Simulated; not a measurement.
# Structure search for ScSiS4

All numbers below come from an electronic-structure code, DFT PBE, scalar-relativistic, plane waves, PAW. Settings: cutoff 420 eV, Γ-centred meshes spaced at most about 0.3 Å⁻¹, and about 0.25 Å⁻¹ or finer for metals (2π included), Gaussian smearing. No spin polarisation.

Energies over the elements count from the elements' standard structures at the same level, with no fitted energy shifts.

All energies are static (0 K, no zero-point motion). Larger cells and other orderings weren't all tried, so the list isn't exhaustive. No dispersion correction is applied, so the spacing and binding between layers, chains or molecules are poorly described (P4mm, P4/mmm), and this can change margins and order among such cells. In P4mm, P4/mmm, Cmmm, P6/mmm, F-43m an odd number of electrons in the primitive cell allows no gap without spin; a larger cell or a magnetic state could open one. A magnetic state wasn't ruled out in cells without spin, among them P4mm, P4/mmm, Cmmm, P6/mmm, F-43m. The reference form of S is held partly by dispersion forces, which this level lacks.

Invented guesses were relaxed alike, and ends that match in structure were merged. ΔE counts from the first row. Coordination counts S atoms around Sc and Si (those within 1.25 times the shortest such distance or 1.15 times the sum of covalent radii, 1.27 where that leaves under three; a plus sign parts nearer from farther groups; the shortest distance is added where it exceeds 1.18 times the sum of covalent radii). The ends were matched against large subsets of the Crystallography Open Database and the Materials Project, so a missing match doesn't prove that a structure is unreported.

```csv
#,reached from,type and space group,atoms,Å³/atom,coordination,ΔE (meV/atom),gap on mesh (eV),in databases
1,random cell,P4mm (No. 99),6,28.5,"Sc 5, Si 4",0,0.00,no match
2,DyErC4 type (P4/mmm),P4/mmm (No. 123),6,21.3,"Sc 8, Si 8 from 2.6 Å",57,0.00,no match
3,LaGdC4 type (Cmmm),Cmmm (No. 65),6,18.5,"Sc 8+2, Si 8 from 2.7 Å",67,0.00,no match
4,random cell,P6/mmm (No. 191),6,30.0,"Sc 6+2, Si 2",160,0.00,no match
5,Be4SiNi type (F-43m),F-43m (No. 216),6,17.3,"Sc 12, Si 12 from 3.1 Å",922,0.00,no match
```

The lowest: Space group P4mm (No. 99), tetragonal, a = 4.532 Å, c = 8.335 Å. Sc has 1 S at 2.36 Å and 4 S at 2.53 Å; Si is surrounded by 4 S at 2.48 Å; around S on a site of symmetry 4mm lie 1 S at 1.96 Å and 1 Sc at 2.36 Å; S on a second site of symmetry 4mm has 1 S at 1.96 Å; S on a site of symmetry 2mm is surrounded by 2 Si at 2.48 Å and 2 Sc at 2.53 Å. Its energy over the elements is −0.41 eV/atom. It lies below the elements, which doesn't yet make it stable against other compounds or structures. An observed structure of this formula, if there is one, may be missing.

```cif
data_structure
_symmetry_space_group_name_H-M 'P 1'
_symmetry_Int_Tables_number 1
_cell_length_a 4.5317
_cell_length_b 4.5317
_cell_length_c 8.3353
_cell_angle_alpha 90.000
_cell_angle_beta 90.000
_cell_angle_gamma 90.000
_cell_volume 171.18
loop_
_atom_site_label
_atom_site_type_symbol
_atom_site_fract_x
_atom_site_fract_y
_atom_site_fract_z
_atom_site_occupancy
Sc1 Sc 0.00000 0.00000 0.95402 1
Si1 Si 0.50000 0.50000 0.69897 1
S1 S 0.00000 0.00000 0.23744 1
S2 S 0.00000 0.00000 0.47245 1
S3 S 0.50000 0.00000 0.81959 1
S4 S 0.00000 0.50000 0.81959 1
```

The second: Space group P4/mmm (No. 123), tetragonal, a = 3.408 Å, c = 11.020 Å. Sc is surrounded by 8 S at 2.76 Å and 4 Sc at 3.41 Å; around Si lie 8 S at 2.63 Å; S on its first site is surrounded by 1 S at 2.69 Å and 4 Sc at 2.76 Å; around S on its second site lie 1 S at 2.12 Å and 4 Si at 2.63 Å. Counting S atoms around Sc and Si, the first has Sc 5, Si 4 and the second has Sc 8, Si 8 from 2.6 Å. The first and the second both hold S–S pairs. Cells relaxed within their symmetry can be saddle points.

```
CELL_PARAMETERS angstrom
3.40758 0.00000 0.00000
0.00000 3.40758 0.00000
0.00000 0.00000 11.02002
ATOMIC_POSITIONS crystal
Sc 0.50000 0.50000 0.50000
Si 0.00000 0.00000 0.00000
S 0.00000 0.00000 0.62187
S 0.50000 0.50000 0.09618
S 0.50000 0.50000 0.90382
S 0.00000 0.00000 0.37813
```

Some structure types and database cells were kept out of the candidates from the start, so a known form may be missing.
